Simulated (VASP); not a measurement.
# BaZrO₃: equation of state

BaZrO₃, Pm-3m (no. 221), 5 atoms in the cell. PBEsol; PAW potentials Ba_sv, Zr_sv, O (PBE set).

What the run is for: equation of state; Volumes (times the given one): 0.91, 0.94, 0.97, 1, 1.03, 1.06, 1.09.

## Input

INCAR:
```
GGA = PS
ISMEAR = 0
SIGMA = 0.03
LWAVE = F
LCHARG = F
ISIF = 2
NSW = 0
PREC = Accurate
LASPH = T
LREAL = F
ALGO = Normal
EDIFF = 1E-7
NELM = 120
GGA_COMPAT = F
ENCUT = 840
EFERMI = MIDGAP
KPAR = 2
```

KPOINTS:
```
Automatic mesh
0
Gamma
  8 8 8
  0 0 0
```

POSCAR.step1:
```
BaZrO3
1.0
    4.0616268638      0.0000000000      0.0000000000
    0.0000000000      4.0616268638      0.0000000000
    0.0000000000      0.0000000000      4.0616268638
Ba Zr O
1 1 3
Direct
    0.0000000000      0.0000000000      0.0000000000
    0.5000000000      0.5000000000      0.5000000000
    0.5000000000      0.5000000000      0.0000000000
    0.5000000000      0.0000000000      0.5000000000
    0.0000000000      0.5000000000      0.5000000000
```

POSCAR.step2:
```
BaZrO3
1.0
    4.1057784409      0.0000000000      0.0000000000
    0.0000000000      4.1057784409      0.0000000000
    0.0000000000      0.0000000000      4.1057784409
Ba Zr O
1 1 3
Direct
    0.0000000000      0.0000000000      0.0000000000
    0.5000000000      0.5000000000      0.5000000000
    0.5000000000      0.5000000000      0.0000000000
    0.5000000000      0.0000000000      0.5000000000
    0.0000000000      0.5000000000      0.5000000000
```

POSCAR.step3:
```
BaZrO3
1.0
    4.1490003376      0.0000000000      0.0000000000
    0.0000000000      4.1490003376      0.0000000000
    0.0000000000      0.0000000000      4.1490003376
Ba Zr O
1 1 3
Direct
    0.0000000000      0.0000000000      0.0000000000
    0.5000000000      0.5000000000      0.5000000000
    0.5000000000      0.5000000000      0.0000000000
    0.5000000000      0.0000000000      0.5000000000
    0.0000000000      0.5000000000      0.5000000000
```

POSCAR.step4:
```
BaZrO3
1.0
    4.1913400000      0.0000000000      0.0000000000
    0.0000000000      4.1913400000      0.0000000000
    0.0000000000      0.0000000000      4.1913400000
Ba Zr O
1 1 3
Direct
    0.0000000000      0.0000000000      0.0000000000
    0.5000000000      0.5000000000      0.5000000000
    0.5000000000      0.5000000000      0.0000000000
    0.5000000000      0.0000000000      0.5000000000
    0.0000000000      0.5000000000      0.5000000000
```

POSCAR.step5:
```
BaZrO3
1.0
    4.2328411149      0.0000000000      0.0000000000
    0.0000000000      4.2328411149      0.0000000000
    0.0000000000      0.0000000000      4.2328411149
Ba Zr O
1 1 3
Direct
    0.0000000000      0.0000000000      0.0000000000
    0.5000000000      0.5000000000      0.5000000000
    0.5000000000      0.5000000000      0.0000000000
    0.5000000000      0.0000000000      0.5000000000
    0.0000000000      0.5000000000      0.5000000000
```

POSCAR.step6:
```
BaZrO3
1.0
    4.2735440071      0.0000000000      0.0000000000
    0.0000000000      4.2735440071      0.0000000000
    0.0000000000      0.0000000000      4.2735440071
Ba Zr O
1 1 3
Direct
    0.0000000000      0.0000000000      0.0000000000
    0.5000000000      0.5000000000      0.5000000000
    0.5000000000      0.5000000000      0.0000000000
    0.5000000000      0.0000000000      0.5000000000
    0.0000000000      0.5000000000      0.5000000000
```

POSCAR.step7:
```
BaZrO3
1.0
    4.3134859858      0.0000000000      0.0000000000
    0.0000000000      4.3134859858      0.0000000000
    0.0000000000      0.0000000000      4.3134859858
Ba Zr O
1 1 3
Direct
    0.0000000000      0.0000000000      0.0000000000
    0.5000000000      0.5000000000      0.5000000000
    0.5000000000      0.5000000000      0.0000000000
    0.5000000000      0.0000000000      0.5000000000
    0.0000000000      0.5000000000      0.5000000000
```

Commands (each step's output is kept before the next begins):
```
cat potpaw_PBE.64/Ba_sv/POTCAR potpaw_PBE.64/Zr_sv/POTCAR potpaw_PBE.64/O/POTCAR > POTCAR
cp POSCAR.step1 POSCAR
mpirun -np 2 vasp_std > vasp.out
cp POSCAR.step2 POSCAR
mpirun -np 2 vasp_std > vasp.out
cp POSCAR.step3 POSCAR
mpirun -np 2 vasp_std > vasp.out
cp POSCAR.step4 POSCAR
mpirun -np 2 vasp_std > vasp.out
cp POSCAR.step5 POSCAR
mpirun -np 2 vasp_std > vasp.out
cp POSCAR.step6 POSCAR
mpirun -np 2 vasp_std > vasp.out
cp POSCAR.step7 POSCAR
mpirun -np 2 vasp_std > vasp.out
```

## Result

- Equilibrium volume (A^3/atom): 14.728
- Bulk modulus (GPa): 162.2
- Pressure derivative of the modulus: 4.4
- Volume at zero printed pressure (A^3/atom): 14.723

Energy over volume:

| Volume (A^3/atom) | Energy (eV/atom) | Pressure (GPa) |
|---|---|---|
| 13.4008 | -8.65612 | 18.83 |
| 13.8426 | -8.69781 | 11.48 |
| 14.2843 | -8.72082 | 5.26 |
| 14.7261 | -8.72796 | -0.04 |
| 15.1679 | -8.72165 | -4.49 |
| 15.6097 | -8.70390 | -8.36 |
| 16.0515 | -8.67644 | -11.63 |

VASP 6.6.1 took 435 s on 2 cores (Intel Xeon Platinum 8488C (Sapphire Rapids)), a shared host.
